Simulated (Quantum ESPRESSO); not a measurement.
# BN, zinc blende or diamond type, strained in the (001) plane, stepped through biaxial strain in the plane, part 4 of 6

Aim: how the results for BN, zinc blende or diamond type, strained in the (001) plane change with biaxial strain in the plane.

Quantum ESPRESSO 7.5; plane-wave DFT, PBE, GBRV ultrasoft pseudopotentials.

So far. Step 2 (Variable-cell relaxation of the reference):  The last row is no step: it is a fresh SCF in the final cell with a new plane-wave basis, +0 meV from the row before. Step 3 (Relaxing cell and ions, -4 %):  The last row is no step: it is a fresh SCF in the final cell with a new plane-wave basis, -1 meV from the row before.

**6. Relaxing cell and ions, -3 %**

Input file m1.relax.in:

```
&control
  prefix = 'm1.relax'
  outdir = './out'
  pseudo_dir = './pseudo'
  nstep = 40
  forc_conv_thr = 0.001
  calculation = 'vc-relax'
/
&system
  ibrav = 0
  nat = 4
  ntyp = 2
  ecutwfc = 50
  ecutrho = 250
  occupations = 'fixed'
/
&electrons
  conv_thr = 1e-10
  mixing_beta = 0.6
  electron_maxstep = 120
/
&ions
/
&cell
  cell_dofree = 'z'
  press_conv_thr = 0.3
/
ATOMIC_SPECIES
  B   10.8100  b_pbe_v1.4.uspp.F.UPF
  N   14.0070  n_pbe_v1.2.uspp.F.UPF
CELL_PARAMETERS angstrom
  2.48547128604000 0.00000000000000 0.00000000000000
  0.00000000000000 2.48547128604000 0.00000000000000
  0.00000000000000 0.00000000000000 3.62359771600000
ATOMIC_POSITIONS crystal
  B   0.000000000000 0.000000000000 0.000000000000
  N   0.500000000000 0.000000000000 0.249999176900
  B   0.500000000000 0.500000000000 0.500000000000
  N   0.000000000000 0.500000000000 0.750000823100
K_POINTS automatic
  8 8 6 0 0 0
```

Launch:

```console
$ OMP_NUM_THREADS=1 mpirun -n 4 pw.x -nk 4 -in m1.relax.in > m1.relax.out
```

Log:

```text
[banner, memory and clock lines left out]
Program PWSCF v.7.5 starts
[...]
Message from routine setup:
[...]
number of electrons       =        16.00
     number of Kohn-Sham states=            8
     kinetic-energy cutoff     =      50.0000  Ry
     charge density cutoff     =     250.0000  Ry
[...]
number of k points=    60
[...]
Dense  grid:    10071 G-vectors     FFT dimensions: (  24,  24,  36)
[...]
Starting wfcs are   16 randomized atomic wfcs
[...]
estimated scf accuracy    <       0.46605514 Ry
[...]
estimated scf accuracy    <       0.05143113 Ry
[...]
estimated scf accuracy    <       0.00728359 Ry
[...]
estimated scf accuracy    <       0.00620647 Ry
[...]
estimated scf accuracy    <       0.00002146 Ry
[...]
estimated scf accuracy    <       0.00053197 Ry
[...]
estimated scf accuracy    <       0.00010599 Ry
[...]
estimated scf accuracy    <       0.00000469 Ry
[...]
estimated scf accuracy    <       0.00000060 Ry
[...]
estimated scf accuracy    <       0.00000001 Ry
[...]
estimated scf accuracy    <          6.7E-10 Ry
[...]
estimated scf accuracy    <          2.0E-09 Ry
[...]
highest occupied level (ev):    12.1540
!    total energy              =     -53.41084791 Ry
     estimated scf accuracy    <          5.1E-12 Ry
[...]
one-electron contribution =      10.48807858 Ry
     hartree contribution      =       7.01222274 Ry
     xc contribution           =     -17.27071904 Ry
     ewald contribution        =     -53.64043019 Ry
     convergence has been achieved in  13 iterations
[...]
Total force =     0.000009     Total SCF correction =     0.000000
[...]
estimated scf accuracy    <       0.00012757 Ry
[...]
estimated scf accuracy    <       0.00001196 Ry
[...]
estimated scf accuracy    <       0.00000041 Ry
[...]
estimated scf accuracy    <       0.00000003 Ry
[...]
estimated scf accuracy    <       0.00000002 Ry
[...]
estimated scf accuracy    <          3.3E-10 Ry
[...]
estimated scf accuracy    <          4.7E-10 Ry
[...]
highest occupied level (ev):    11.9075
!    total energy              =     -53.41138718 Ry
     estimated scf accuracy    <          6.1E-11 Ry
[...]
one-electron contribution =      10.02460605 Ry
     hartree contribution      =       7.07838587 Ry
     xc contribution           =     -17.20901107 Ry
     ewald contribution        =     -53.30536802 Ry
     convergence has been achieved in   8 iterations
[...]
Total force =     0.000002     Total SCF correction =     0.000000
[...]
estimated scf accuracy    <       0.00001532 Ry
[...]
estimated scf accuracy    <       0.00000144 Ry
[...]
estimated scf accuracy    <       0.00000006 Ry
[...]
estimated scf accuracy    <          5.4E-09 Ry
[...]
estimated scf accuracy    <          4.0E-09 Ry
[...]
estimated scf accuracy    <          7.7E-11 Ry
[...]
estimated scf accuracy    <          7.1E-11 Ry
[...]
estimated scf accuracy    <          1.0E-11 Ry
[...]
estimated scf accuracy    <          1.9E-12 Ry
[...]
highest occupied level (ev):    11.9907
!    total energy              =     -53.41160063 Ry
     estimated scf accuracy    <          5.6E-13 Ry
[...]
one-electron contribution =      10.18152255 Ry
     hartree contribution      =       7.05605388 Ry
     xc contribution           =     -17.23012385 Ry
     ewald contribution        =     -53.41905321 Ry
     convergence has been achieved in  10 iterations
[...]
Total force =     0.000000     Total SCF correction =     0.000000
[...]
estimated scf accuracy    <          3.7E-09 Ry
[...]
estimated scf accuracy    <          3.5E-10 Ry
[...]
estimated scf accuracy    <          1.4E-11 Ry
[...]
estimated scf accuracy    <          1.2E-12 Ry
[...]
highest occupied level (ev):    11.9920
!    total energy              =     -53.41160068 Ry
     estimated scf accuracy    <          4.4E-13 Ry
[...]
one-electron contribution =      10.18398700 Ry
     hartree contribution      =       7.05570313 Ry
     xc contribution           =     -17.23045381 Ry
     ewald contribution        =     -53.42083699 Ry
     convergence has been achieved in   5 iterations
[...]
Total force =     0.000000     Total SCF correction =     0.000000
[...]
number of electrons       =        16.00
     number of Kohn-Sham states=            8
     kinetic-energy cutoff     =      50.0000  Ry
     charge density cutoff     =     250.0000  Ry
[...]
number of k points=    60
[...]
Dense  grid:    10207 G-vectors     FFT dimensions: (  24,  24,  36)
[...]
Starting wfcs are   16 randomized atomic wfcs
[...]
estimated scf accuracy    <       0.45186057 Ry
[...]
estimated scf accuracy    <       0.04507380 Ry
[...]
estimated scf accuracy    <       0.00659154 Ry
[...]
estimated scf accuracy    <       0.00591707 Ry
[...]
estimated scf accuracy    <       0.00004824 Ry
[...]
estimated scf accuracy    <       0.00033548 Ry
[...]
estimated scf accuracy    <       0.00005109 Ry
[...]
estimated scf accuracy    <       0.00000893 Ry
[...]
estimated scf accuracy    <       0.00000028 Ry
[...]
estimated scf accuracy    <          1.9E-09 Ry
[...]
estimated scf accuracy    <          3.2E-09 Ry
[...]
estimated scf accuracy    <          5.9E-09 Ry
[...]
estimated scf accuracy    <          4.6E-10 Ry
[...]
estimated scf accuracy    <          5.9E-12 Ry
[...]
estimated scf accuracy    <          1.1E-11 Ry
[...]
estimated scf accuracy    <          1.5E-11 Ry
[...]
estimated scf accuracy    <          4.7E-12 Ry
[...]
highest occupied level (ev):    11.9919
!    total energy              =     -53.41164123 Ry
     estimated scf accuracy    <          2.6E-13 Ry
[...]
one-electron contribution =      10.18391811 Ry
     hartree contribution      =       7.05572675 Ry
     xc contribution           =     -17.23044909 Ry
     ewald contribution        =     -53.42083699 Ry
     convergence has been achieved in  18 iterations
[...]
Total force =     0.000000     Total SCF correction =     0.000000
[...]
```

It took 9.7 s on 4 MPI ranks of Arm Neoverse V2, shared host; peak memory 0.24 GiB.

Relaxation path:

```
step  energy less that of the first step (eV)  largest force (eV/Å)  volume (Å³)
   1                                   0.0000                0.0002        22.39
   2                                  -0.0073                0.0000        22.82
   3                                  -0.0102                0.0000        22.67
   4                                  -0.0102                0.0000        22.67
   5                                  -0.0108                0.0000        22.67
```

```csv
"conventional cell, symmetrised",before,after,change
a (Å),2.485,2.485,-0.0 %
b (Å),2.485,2.485,-0.0 %
c (Å),3.624,3.670,+1.3 %
volume (Å³/atom),5.60,5.67,+1.3 %
```

Final coordinates:

```cif
data_structure
_symmetry_space_group_name_H-M 'P 1'
_symmetry_Int_Tables_number 1
_cell_length_a 2.4855
_cell_length_b 2.4855
_cell_length_c 3.6699
_cell_angle_alpha 90.000
_cell_angle_beta 90.000
_cell_angle_gamma 90.000
_cell_volume 22.67
loop_
_atom_site_label
_atom_site_type_symbol
_atom_site_fract_x
_atom_site_fract_y
_atom_site_fract_z
_atom_site_occupancy
B1 B 0.00000 0.00000 0.00000 1
N2 N 0.50000 0.00000 0.25000 1
B3 B 0.50000 0.50000 0.50000 1
N4 N 0.00000 0.50000 0.75000 1
```

 The last row is no step: it is a fresh SCF in the final cell with a new plane-wave basis, -1 meV from the row before.

Numbers from this step:

```
free energy                    : -726.7024 eV
valence top, on the run's zero : 11.99 eV
```

**7. SCF with pw.x, -3 %**

Input file m1.scf.in:

```
&control
  prefix = 'm1.scf'
  outdir = './out'
  pseudo_dir = './pseudo'
  calculation = 'scf'
  tprnfor = .true.
/
&system
  ibrav = 0
  nat = 4
  ntyp = 2
  ecutwfc = 40
  ecutrho = 200
  occupations = 'fixed'
  nbnd = 12
/
&electrons
  conv_thr = 1e-09
  mixing_beta = 0.6
  electron_maxstep = 120
/
ATOMIC_SPECIES
  B   10.8100  b_pbe_v1.4.uspp.F.UPF
  N   14.0070  n_pbe_v1.2.uspp.F.UPF
CELL_PARAMETERS angstrom
  2.48547128600000 0.00000000000000 0.00000000000000
  0.00000000000000 2.48547128600000 0.00000000000000
  0.00000000000000 0.00000000000000 3.66985031500000
ATOMIC_POSITIONS crystal
  B   0.000000000000 0.000000000000 0.000000000000
  N   0.500000000000 0.000000000000 0.249999994100
  B   0.500000000000 0.500000000000 0.500000000000
  N   0.000000000000 0.500000000000 0.750000005900
K_POINTS automatic
  8 8 6 0 0 0
```

Launch:

```console
$ OMP_NUM_THREADS=1 mpirun -n 4 pw.x -nk 4 -in m1.scf.in > m1.scf.out
```

Log:

```text
[banner, memory and clock lines left out]
Program PWSCF v.7.5 starts
[...]
Message from routine setup:
[...]
number of electrons       =        16.00
     number of Kohn-Sham states=           12
     kinetic-energy cutoff     =      40.0000  Ry
     charge density cutoff     =     200.0000  Ry
[...]
number of k points=    60
[...]
Dense  grid:     7363 G-vectors     FFT dimensions: (  24,  24,  32)
[...]
Starting wfcs are   16 randomized atomic wfcs
[...]
estimated scf accuracy    <       0.45433732 Ry
[...]
estimated scf accuracy    <       0.07200695 Ry
[...]
estimated scf accuracy    <       0.00392384 Ry
[...]
estimated scf accuracy    <       0.00055687 Ry
[...]
estimated scf accuracy    <       0.00024563 Ry
[...]
estimated scf accuracy    <       0.00000009 Ry
[...]
estimated scf accuracy    <       0.00000084 Ry
[...]
estimated scf accuracy    <       0.00000004 Ry
[...]
estimated scf accuracy    <          1.6E-09 Ry
[...]
highest occupied, lowest unoccupied level (ev):    11.9928   16.1063
!    total energy              =     -53.41116779 Ry
     estimated scf accuracy    <          6.4E-11 Ry
[...]
one-electron contribution =      10.18468953 Ry
     hartree contribution      =       7.05547652 Ry
     xc contribution           =     -17.23049683 Ry
     ewald contribution        =     -53.42083701 Ry
     convergence has been achieved in  10 iterations
[...]
Total force =     0.000000     Total SCF correction =     0.000000
[...]
```

Elapsed: 1.9 s, on 4 MPI ranks; peak memory 0.09 GiB.

Read from the output:

* free energy: -726.6960 eV
* conduction bottom, on the run's zero: 16.11 eV
* gap by band count: 4.114 eV

**8. Complex bands with pwcond.x, -3 %**

Input file m1.cbs.in:

```
&inputcond
  outdir = './out'
  prefixl = 'm1.scf'
  band_file = 'm1.cbs'
  ikind = 0
  ewind = 4.0
  epsproj = 1e-05
  nz1 = 7
  energy0 = 7.05
  denergy = -0.15
/
3
  0.00000000 0.00000000 1.00000000
  0.50000000 0.00000000 1.00000000
  0.50000000 0.50000000 1.00000000
55
```

Launch:

```console
$ OMP_NUM_THREADS=1 mpirun -n 4 pwcond.x -in m1.cbs.in > m1.cbs.out
```

Log:

```text
[banner, memory and clock lines left out]
Program PWCOND v.7.5 starts
[citation notice left out]

[...]
./out/m1.scf.save/

     IMPORTANT: XC functional enforced from input :
     Exchange-correlation= PBE
                           (   1   4   3   4   0   0   0)
     Any further DFT definition will be discarded
     Please, verify this is what you really want

     Reading collected, re-writing distributed wavefunctions

===== INPUT FILE containing the left lead =====

     GEOMETRY:

     lattice parameter (alat)  =       4.6969  a.u.
[...]
0.4632808  -0.0000000   6.9000000
 Left moving states:
   k1(2pi/a)   k2(2pi/a)   E-Ef (eV)
  -0.4632808  -0.0000000   6.9000000
[... further energies and points left out ...]
---  E-Ef =   -0.9000000  k =    0.5000000   0.5000000
---  ie =         54  ik =          3
 Nchannels of the left tip =            0
 Right moving states:
   k1(2pi/a)   k2(2pi/a)   E-Ef (eV)
 Left moving states:
   k1(2pi/a)   k2(2pi/a)   E-Ef (eV)

---  E-Ef =   -1.0500000  k =    0.5000000   0.5000000
---  ie =         55  ik =          3
 Nchannels of the left tip =            0
 Right moving states:
   k1(2pi/a)   k2(2pi/a)   E-Ef (eV)
 Left moving states:
   k1(2pi/a)   k2(2pi/a)   E-Ef (eV)

[...]
```

Wall time 13 s (4 MPI ranks); peak memory 0.22 GiB; 52 s of CPU time.

K across = (0, 0) in the cell's reciprocal vectors; values within 0.0025 1/Å of each other count once, columns are sorted by size at each energy, a dash where no further value was kept. The Im kz of the slowest decaying states by energy, zero at the highest filled level of the SCF mesh:

| energy (eV) | decay 1 (Å⁻¹) | decay 2 (Å⁻¹) | decay 3 (Å⁻¹) |
| --- | --- | --- | --- |
| -1.05 | 1.16 | 2.31 | 2.47 |
| -0.60 | 1.11 | 2.28 | 2.45 |
| -0.30 | 0.151 | 1.08 | 2.26 |
| 0.00 | 0.02 | 0.244 | 1.05 |
| 0.15 | 0.141 | 0.278 | 1.03 |
| 0.45 | 0.236 | 0.334 | 1.00 |
| 0.90 | 0.319 | 0.398 | 0.95 |
| 1.20 | 0.358 | 0.432 | 0.914 |
| 1.65 | 0.402 | 0.475 | 0.858 |
| 2.10 | 0.434 | 0.51 | 0.799 |
| 2.40 | 0.45 | 0.53 | 0.757 |
| 2.85 | 0.468 | 0.554 | 0.689 |
| 3.15 | 0.477 | 0.568 | 0.639 |
| 3.60 | 0.484 | 0.555 | 0.585 |
| 3.90 | 0.487 | 0.594 | 1.94 |
| 4.35 | 0.367 | 0.486 | 0.604 |
| 4.80 | 0.158 | 0.48 | 0.611 |
| 5.10 | 0.474 | 0.614 | 1.83 |
| 5.55 | 0.46 | 0.616 | 1.78 |
| 5.85 | 0.448 | 0.615 | 1.75 |
| 6.30 | 0.425 | 0.612 | 1.70 |
| 6.60 | 0.407 | 0.608 | 1.66 |
| 7.05 | 0.372 | 0.6 | 1.39 |

**9. Relaxing cell and ions, 3 %**

Input file m7.relax.in:

```
&control
  prefix = 'm7.relax'
  outdir = './out'
  pseudo_dir = './pseudo'
  nstep = 40
  forc_conv_thr = 0.001
  calculation = 'vc-relax'
/
&system
  ibrav = 0
  nat = 4
  ntyp = 2
  ecutwfc = 50
  ecutrho = 250
  occupations = 'fixed'
/
&electrons
  conv_thr = 1e-10
  mixing_beta = 0.6
  electron_maxstep = 120
/
&ions
/
&cell
  cell_dofree = 'z'
  press_conv_thr = 0.3
/
ATOMIC_SPECIES
  B   10.8100  b_pbe_v1.4.uspp.F.UPF
  N   14.0070  n_pbe_v1.2.uspp.F.UPF
CELL_PARAMETERS angstrom
  2.63921177796000 0.00000000000000 0.00000000000000
  0.00000000000000 2.63921177796000 0.00000000000000
  0.00000000000000 0.00000000000000 3.62359771600000
ATOMIC_POSITIONS crystal
  B   0.000000000000 0.000000000000 0.000000000000
  N   0.500000000000 0.000000000000 0.249999176900
  B   0.500000000000 0.500000000000 0.500000000000
  N   0.000000000000 0.500000000000 0.750000823100
K_POINTS automatic
  8 8 6 0 0 0
```

Launch:

```console
$ OMP_NUM_THREADS=1 mpirun -n 4 pw.x -nk 4 -in m7.relax.in > m7.relax.out
```

Log:

```text
[banner, memory and clock lines left out]
Program PWSCF v.7.5 starts
[...]
Message from routine setup:
[...]
number of electrons       =        16.00
     number of Kohn-Sham states=            8
     kinetic-energy cutoff     =      50.0000  Ry
     charge density cutoff     =     250.0000  Ry
[...]
number of k points=    60
[...]
Dense  grid:    11403 G-vectors     FFT dimensions: (  25,  25,  36)
[...]
Starting wfcs are   16 randomized atomic wfcs
[...]
estimated scf accuracy    <       0.42541574 Ry
[...]
estimated scf accuracy    <       0.06510510 Ry
[...]
estimated scf accuracy    <       0.00914039 Ry
[...]
estimated scf accuracy    <       0.01200966 Ry
[...]
estimated scf accuracy    <       0.00076034 Ry
[...]
estimated scf accuracy    <       0.00547362 Ry
[...]
estimated scf accuracy    <       0.00039188 Ry
[...]
estimated scf accuracy    <       0.00001334 Ry
[...]
estimated scf accuracy    <       0.00000641 Ry
[...]
estimated scf accuracy    <       0.00000117 Ry
[...]
estimated scf accuracy    <       0.00000241 Ry
[...]
estimated scf accuracy    <       0.00000060 Ry
[...]
estimated scf accuracy    <          9.1E-09 Ry
[...]
estimated scf accuracy    <          7.1E-09 Ry
[...]
estimated scf accuracy    <          1.6E-09 Ry
[...]
highest occupied level (ev):    10.3087
!    total energy              =     -53.41238168 Ry
     estimated scf accuracy    <          6.3E-12 Ry
[...]
one-electron contribution =       7.56905707 Ry
     hartree contribution      =       7.46540954 Ry
     xc contribution           =     -16.91062950 Ry
     ewald contribution        =     -51.53621880 Ry
     convergence has been achieved in  16 iterations
[...]
Total force =     0.000010     Total SCF correction =     0.000000
[...]
estimated scf accuracy    <       0.00006482 Ry
[...]
estimated scf accuracy    <       0.00000758 Ry
[...]
estimated scf accuracy    <       0.00000048 Ry
[...]
estimated scf accuracy    <       0.00000011 Ry
[...]
estimated scf accuracy    <       0.00000017 Ry
[...]
estimated scf accuracy    <       0.00000001 Ry
[...]
estimated scf accuracy    <          1.5E-09 Ry
[...]
estimated scf accuracy    <          1.0E-09 Ry
[...]
estimated scf accuracy    <          1.3E-10 Ry
[...]
highest occupied level (ev):    10.6255
!    total energy              =     -53.41303553 Ry
     estimated scf accuracy    <          4.2E-11 Ry
[...]
one-electron contribution =       7.93913645 Ry
     hartree contribution      =       7.40328040 Ry
     xc contribution           =     -16.95302949 Ry
     ewald contribution        =     -51.80242289 Ry
     convergence has been achieved in  10 iterations
[...]
Total force =     0.000002     Total SCF correction =     0.000000
[...]
estimated scf accuracy    <       0.00000097 Ry
[...]
estimated scf accuracy    <       0.00000010 Ry
[...]
estimated scf accuracy    <          5.7E-09 Ry
[...]
estimated scf accuracy    <          6.2E-10 Ry
[...]
estimated scf accuracy    <          8.4E-11 Ry
[...]
estimated scf accuracy    <          1.9E-11 Ry
[...]
highest occupied level (ev):    10.5862
!    total energy              =     -53.41304842 Ry
     estimated scf accuracy    <          7.7E-13 Ry
[...]
one-electron contribution =       7.89281444 Ry
     hartree contribution      =       7.41108315 Ry
     xc contribution           =     -16.94778081 Ry
     ewald contribution        =     -51.76916521 Ry
     convergence has been achieved in   7 iterations
[...]
Total force =     0.000000     Total SCF correction =     0.000000
[...]
number of electrons       =        16.00
     number of Kohn-Sham states=            8
     kinetic-energy cutoff     =      50.0000  Ry
     charge density cutoff     =     250.0000  Ry
[...]
number of k points=    60
[...]
Dense  grid:    11243 G-vectors     FFT dimensions: (  25,  25,  36)
[...]
Starting wfcs are   16 randomized atomic wfcs
[...]
estimated scf accuracy    <       0.41782053 Ry
[...]
estimated scf accuracy    <       0.05374061 Ry
[...]
estimated scf accuracy    <       0.00774040 Ry
[...]
estimated scf accuracy    <       0.00965338 Ry
[...]
estimated scf accuracy    <       0.00034282 Ry
[...]
estimated scf accuracy    <       0.00195936 Ry
[...]
estimated scf accuracy    <       0.00025807 Ry
[...]
estimated scf accuracy    <       0.00000339 Ry
[...]
estimated scf accuracy    <       0.00000882 Ry
[...]
estimated scf accuracy    <       0.00000628 Ry
[...]
estimated scf accuracy    <       0.00000157 Ry
[...]
estimated scf accuracy    <       0.00000034 Ry
[...]
estimated scf accuracy    <       0.00000003 Ry
[...]
estimated scf accuracy    <          9.5E-09 Ry
[...]
estimated scf accuracy    <          9.4E-10 Ry
[...]
estimated scf accuracy    <          8.2E-10 Ry
[...]
estimated scf accuracy    <          6.7E-11 Ry
[...]
estimated scf accuracy    <          8.6E-11 Ry
[...]
estimated scf accuracy    <          3.9E-11 Ry
[...]
estimated scf accuracy    <          3.7E-12 Ry
[...]
estimated scf accuracy    <          8.2E-12 Ry
[...]
estimated scf accuracy    <          1.4E-11 Ry
[...]
estimated scf accuracy    <          1.6E-11 Ry
[...]
estimated scf accuracy    <          1.0E-11 Ry
[...]
estimated scf accuracy    <          2.1E-11 Ry
[...]
estimated scf accuracy    <          1.3E-11 Ry
[...]
highest occupied level (ev):    10.5866
!    total energy              =     -53.41300388 Ry
     estimated scf accuracy    <          4.9E-13 Ry
[...]
one-electron contribution =       7.89288957 Ry
     hartree contribution      =       7.41106204 Ry
     xc contribution           =     -16.94779028 Ry
     ewald contribution        =     -51.76916521 Ry
     convergence has been achieved in  27 iterations
[...]
Total force =     0.000000     Total SCF correction =     0.000000
[...]
```

Elapsed: 10 s, on 4 MPI ranks; peak memory 0.25 GiB.

The steps of the relaxation:

```
step  energy less that of the first step (eV)  largest force (eV/Å)  volume (Å³)
   1                                   0.0000                0.0002        25.24
   2                                  -0.0089                0.0000        24.86
   3                                  -0.0091                0.0000        24.91
   4                                  -0.0085                0.0000        24.91
```

```csv
"conventional cell, symmetrised",before,after,change
a (Å),2.639,2.639,+0.0 %
b (Å),2.639,2.639,+0.0 %
c (Å),3.624,3.576,-1.3 %
volume (Å³/atom),6.31,6.23,-1.3 %
```

 The last row is no step: it is a fresh SCF in the final cell with a new plane-wave basis, +1 meV from the row before.

Numbers from this step:

```
free energy                    : -726.7209 eV
valence top, on the run's zero : 10.59 eV
```

(Part 4 of 6 ends here.)

[Logs are printed without paths, hosts, clocks, repeated set-up lines and the standing remarks that a program may print on its own settings, such as how far it seeks lower states.]

[Hosts, paths, dates, database ids (printed as entryN), source tags and the programs' standing remarks are cut or masked in the printed files.]

[Maps of the electrostatic potential energy from the unnamed code leave out the sawtooth potential of an applied field or a dipole correction, so their vacuum need not be flat; planar profiles and work functions include it.]
